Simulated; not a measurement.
Computed with DFT PBE, scalar-relativistic, plane waves, PAW. All cells share a 420 eV cutoff and Γ-centred k meshes spaced at most about 0.3 Å⁻¹ (2π included). No spin polarisation.

Formation energies are uncorrected and refer to the elements' standard structures at the same level.

Temperature and zero-point effects are left out. Only the structures computed here compete, so a lower one can exist. Spin–orbit coupling, which can matter for Te, is left out. Kohn–Sham gaps at this level usually fall short of measured ones. The missing spin–orbit coupling can work the other way here. The reference forms of S and Te are held partly by dispersion forces, which this level lacks.

A search for Be3Te2S gave 5 distinct relaxed structures. Coordination counts S or Te atoms around Be (for each partner element, those within 1.25 times its shortest distance or 1.15 times the sum of covalent radii, where it is the nearest in units of that sum or under 1.3). Cells relaxed within their symmetry can be saddle points.

Problem. What is the best candidate for Be3Te2S?

Solution. The one with Te and S ordered on wurtzite sites, space group Cmc2_1 (No. 36), reached from: a cell proposed by chemical analogy. It has a = 11.436 Å, b = 6.580 Å, c = 6.269 Å, 19.7 Å³/atom, a gap of 2.56 eV on the mesh. Be on a site of symmetry m has 2 S at 2.14–2.18 Å and 2 Te at 2.46 Å; Be on a site of symmetry 1 is surrounded by 1 S at 2.12 Å and 3 Te at 2.44–2.45 Å; Te has 4 Be at 2.44–2.46 Å; S has 4 Be at 2.12–2.18 Å. Its energy over the elements is −0.545 eV/atom. Whether it is stable depends on the other phases of the system, which aren't compared here. An observed structure of this formula, if there is one, may be missing.

```
CELL_PARAMETERS angstrom
5.71788 -3.28995 0.00000
5.71788 3.28995 0.00000
0.00000 0.00000 6.26890
ATOMIC_POSITIONS crystal
Be 0.86362 0.13638 0.34577
Be 0.13638 0.86362 0.84577
Be 0.16396 0.53685 0.38948
Be 0.83603 0.46315 0.88948
Be 0.53685 0.16396 0.88948
Be 0.46315 0.83603 0.38948
Te 0.16795 0.50679 0.00104
Te 0.83205 0.49321 0.50104
Te 0.50679 0.16795 0.50104
Te 0.49321 0.83205 0.00104
S 0.84543 0.15457 0.99819
S 0.15457 0.84543 0.49819
```

Problem. How much higher is the Imm2 structure with 19.7 Å³/atom and coordination Be 4 (reached from: a cell proposed by chemical analogy)?

Solution. 9 meV/atom. Its gap on the mesh is 1.72 eV.

Problem. How much higher is the P3m1 structure with 19.9 Å³/atom and coordination Be 4 (reached from: a cell proposed by chemical analogy)?

Solution. 47 meV/atom. Its gap on the mesh is 1.63 eV.
